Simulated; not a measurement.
Relaxed sheet of Sc2NF2 (a trial structure of the M2XT2 fcc type):

```xyz
5
Lattice="3.1727 0.0000 0.0000 -1.5864 2.7477 0.0000 0.0000 0.0000 34.0000" Properties=species:S:1:pos:R:3 pbc="T T F"
Sc    0.0000    1.8318   18.2228
Sc    1.5864    0.9159   15.7772
N     0.0000    0.0000   17.0000
F     1.5864    0.9159   19.4215
F     0.0000    1.8318   14.5785
```

The calculation used DFT PBE+D3(BJ), scalar-relativistic, plane waves, PAW. Plane waves to 420 eV, a k mesh through Γ of 15×15×1 on the computed 5-atom cell and Gaussian smearing (0.10 eV); no spin polarisation. The sheet is isolated along c (Coulomb cut-off).

Atoms relax at each strain; stress is positive in compression. Unstrained: gap none (metal or semimetal), thickness 4.843 Å.

(1) Which strain in the plane gives ΔE (meV/cell) = 45.0, σxx (N/m) = -3.94, σyy (N/m) = -3.94?

Spin polarisation was left out, and a magnetic state may lie lower.

Answers

(1) Biaxial strain of +2 %. Stress that grows in proportion gives ΔE = ½σεA, with A = 8.72 Å² unstrained and both stresses added, so ε is about +2.1 %; negative stress means stretching. The gap is then none (metal or semimetal).

Wall times with 5 atoms in the input, where recorded: PBE+D3(BJ) cell relaxation, 11 s; PBE+D3(BJ) relaxation (5 runs), 22 to 32 s each. They ran on one thread (processor not recorded). Each time covers all that its run computed. The program was a development build.
